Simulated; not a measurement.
Level of theory: DFT PBE, scalar-relativistic, plane waves, PAW. Cutoff 420 eV, Γ-centred meshes of about 0.25 Å⁻¹ or finer for metals and 0.3 Å⁻¹ for insulators (2π included), Gaussian smearing. No spin polarisation.

All energies are static (0 K, no zero-point motion).

Two relaxed structures of GeSe5:

A.

Space group P2 (No. 3). a = 5.348 Å, b = 4.752 Å, c = 7.042 Å, α = 90.00°, β = 92.18°, γ = 90.00°
```csv
atom,site,symmetry,x,y,z
Ge,1a,2,0.0000,0.9748,0.0000
Se,2e,1,0.3467,0.2828,0.1171
Se,2e,1,0.8339,0.7125,0.2647
Se,1b,2,0.0000,0.0347,0.5000
```

B.

Space group R-3m:H (No. 166). a = 7.135 Å, b = 7.135 Å, c = 10.335 Å, α = 90.00°, β = 90.00°, γ = 120.00°
```csv
atom,site,symmetry,x,y,z
Ge,3b,-3m,0.3333,0.6667,0.1667
Se,9e,.2/m,0.5000,0.5000,0.0000
Se,6c,3m,0.3333,0.6667,0.8446
```

Question: Which is lower in energy, and by how much?

Answer: A is lower, by 154 meV/atom. A has space group P2 (No. 3), 29.8 Å³/atom and a gap of 0.49 eV on its mesh; B has space group R-3m (No. 166), 25.3 Å³/atom and no gap. Counting Se atoms around Ge (those within 1.25 times the shortest such distance or 1.15 times the sum of covalent radii, 1.27 where that leaves under three; a plus sign parts nearer from farther groups), A has Ge 4 and B has Ge 6+2. A holds Se–Se units of three or more atoms (shortest 2.37 Å); B holds Se–Se nets (shortest 2.61 Å). Both come from trial cells of a structure search.

No dispersion correction is applied, so the spacing and binding between layers, chains or molecules are poorly described (P2), and this can change margins and order among such cells. Kohn–Sham gaps at this level usually fall short of measured ones. With atoms moved at random, A came back. B had no clear such test and can be a saddle point.

Of two of the runs behind this (PBE cell relaxation; inputs of 6 atoms), the shorter took 75 s of wall time and the longer 1.7 min, on 1 to 4 threads of Intel Xeon Platinum 8259CL (Skylake/Cascade Lake). Launch command of the longer: `dft run input.yaml --threads 4 --pin off --max-ram 10240MiB --backend cpu --events-out ev --progress --plain --runs-dir out`. The hosts were shared with other jobs. The program was a development build.
